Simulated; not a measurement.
Computed with an electronic-structure code, DFT PBE, scalar-relativistic, plane waves, PAW. Settings: cutoff 420 eV, Γ-centred meshes spaced at most about 0.3 Å⁻¹, and about 0.25 Å⁻¹ or finer for metals (2π included), Gaussian smearing. No spin polarisation in the final relaxations.

These are static total energies at zero pressure.

Compare these two cells of SnPb₃Se₄, each relaxed at this level.

A.

```
CELL_PARAMETERS angstrom
6.18210 0.00000 0.00000
0.00000 6.18210 0.00000
0.00000 0.00000 6.18210
ATOMIC_POSITIONS crystal
Sn 0.50000 0.50000 0.50000
Pb 0.50000 0.00000 0.00000
Pb 0.00000 0.00000 0.50000
Pb 0.00000 0.50000 0.00000
Se 0.00000 0.50000 0.50000
Se 0.50000 0.50000 0.00000
Se 0.00000 0.00000 0.00000
Se 0.50000 0.00000 0.50000
```

B.

```
CELL_PARAMETERS angstrom
-3.09089 3.09089 6.18129
3.09089 -3.09089 6.18129
3.09089 3.09089 -6.18129
ATOMIC_POSITIONS crystal
Sn 0.50000 0.50000 0.00000
Pb 0.00000 0.00000 0.00000
Pb 0.75000 0.25000 0.50000
Pb 0.25000 0.75000 0.50000
Se 0.25390 0.25390 0.00000
Se 0.00000 0.50000 0.50000
Se 0.74610 0.74610 0.00000
Se 0.50000 0.00000 0.50000
```

Problem. Which arrangement of the elements on these sites is preferred, and by what margin?

Solution. They are level within the accuracy (under 1 meV/atom apart). The two share one framework of sites and differ in which element sits where. A has Sn and Pb ordered on rock salt sites, space group Pm-3m (No. 221), 29.5 Å³/atom and no gap on its mesh; B has Sn and Pb ordered on rock salt sites, space group I4/mmm (No. 139), 29.5 Å³/atom and no gap. Counting Se atoms around Pb and Sn (those within 1.25 times the shortest such distance or 1.15 times the sum of covalent radii; the shortest distance is added where it exceeds 1.18 times the sum of covalent radii), A has Sn 6 from 3.1 Å, Pb 6 and B has Sn 6, Pb 6. Both come from invented guesses.

Spin–orbit coupling, which can matter for Pb, is left out. The zero gap of Pm-3m may come from the functional, which often closes small gaps. Cells relaxed within their symmetry can be saddle points.

Of two of the runs behind this (PBE cell relaxation; inputs of 8 atoms), the shorter took 3.8 min of wall time and the longer 15 min, on one thread of Intel Xeon at 2.5 GHz (Skylake/Cascade Lake). Launch command: `dft run input.yaml --threads 1 --pin off --max-ram 2560MiB --backend cpu --events-out ev --progress --plain --runs-dir out`. The hosts were shared with other jobs. The program was a development build.
